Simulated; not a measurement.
**What DFT gives for NaScSe₂**

```xyz
4
Lattice="4.0559 0.0000 0.0000 -2.0279 3.5125 0.0000 -2.0279 1.1708 7.2164" Properties=species:S:1:pos:R:3 pbc="T T T"
Na    0.0000    0.0000    0.0000
Sc    0.0000    2.3417    3.6082
Se   -2.0279    3.5125    5.1980
Se    2.0279    1.1708    2.0184
```

Level: r2SCAN, no spin polarisation; 500 eV; 7×7×7 Γ-centred mesh; fermi-dirac occupations (width 0.1 eV); the program, fixed geometry.

(1) Where is the largest force?

(2) What is the band gap?

(3) Is the cell too large or too small?

(4) Describe some of the short contacts.

Origin: a known structure type with other elements, at an estimated volume, so it need not be a known compound.

## Answers

(1) The largest is on Se3 (and as large on other atoms): 0.63 eV/Å, components (0.00, 0.00, -0.63). It makes 56° with the line to a nearest neighbour, Sc2 at 2.83 Å.

(2) The gap is 1.67 eV, indirect (the least direct gap found is 2.20 eV).

(3) The pressure is -5.4 GPa (compression positive), so with the atoms held at these fractions the cell would first shrink.

(4) Sc–Se at 2.83 Å: least valence density 0.24 e/Å³ and ELF 0.28 there. Na–Se at 3.09 Å: least valence density 0.06 e/Å³ and ELF 0.03 there, a closed-shell (ionic or weak) contact. These are pseudo-fields; inside the PAW spheres they differ from the all-electron ones.

Run time: the run behind this (4 atoms in its input) took 43 s of wall time on one thread (processor not recorded). The program was a development build.
